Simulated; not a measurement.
This trial cell of B3N was written down by chemical analogy (P-3m1, No. 164). Its size is a guess.

```xyz
8
Lattice="4.2500 0.0000 0.0000 -2.1250 3.6806 0.0000 0.0000 0.0000 4.1000" Properties=species:S:1:pos:R:3 pbc="T T T"
B     0.0000    1.0085    0.7175
B     1.2516    3.1764    0.7175
B    -1.2516    3.1764    0.7175
B     3.3766    0.5042    3.3825
B     2.1250    2.6721    3.3825
B     0.8734    0.5042    3.3825
N     0.0000    2.4537    0.8200
N     2.1250    1.2269    3.2800
```

Level of theory: DFT PBE, scalar-relativistic, plane waves, PAW. Cutoff 420 eV, Gaussian smearing, Γ-centred meshes. Cell and atoms relax first on a coarse mesh, the cell is then made exact in the group found at 0.06 to 0.08 Å, and last on a converged mesh; the steps can't lower the symmetry of their start. No spin polarisation.

A guess keeps its type if space group and coordination stay and the shape of the cell changes little (axis ratios within about 15 %, angles within 6°); the volume may change.

Task: Will the relaxed cell still be of the starting type?

Result: It keeps its type. The symmetry stays P-3m1 (No. 164). The volume per atom grows by 11.2 %, from 8.0 to 8.9 Å³. The shortest distance goes from 1.45 Å (B–N) to 1.47 Å (B–N). The ratio c/a of the conventional cell changes by a factor of 1.13. Counting neighbours within 15 % of an atom's shortest distance, the start has B 1, N 3 and the end B 1, N 3.

The last run used a 12×12×8 mesh (in the run's order of axes) for its 8-atom cell and Gaussian smearing of 0.10 eV. No dispersion correction is applied, so the spacing and binding between layers, chains or molecules are poorly described. Symmetry constrained the relaxation, so the result can be a saddle point. Another cell of the same search, in P222_1, lies 0.32 eV/atom lower, so this cell isn't the stable form at this level.

Wall time of the runs with 8 atoms in the input, where recorded: PBE single point (2 runs), 12 to 13 s each on one thread; PBE cell relaxation (3 runs), 14 s to 2.1 min each on 1 to 4 threads. They ran on Arm Neoverse V1. Launch command of the longest: `dft run input.yaml --threads 1 --pin off --max-ram 2560MiB --backend cpu --events-out ev --progress --plain --runs-dir out`. The times give a sense of scale, and aren't a controlled comparison. The hosts were shared, and the program was a development build.
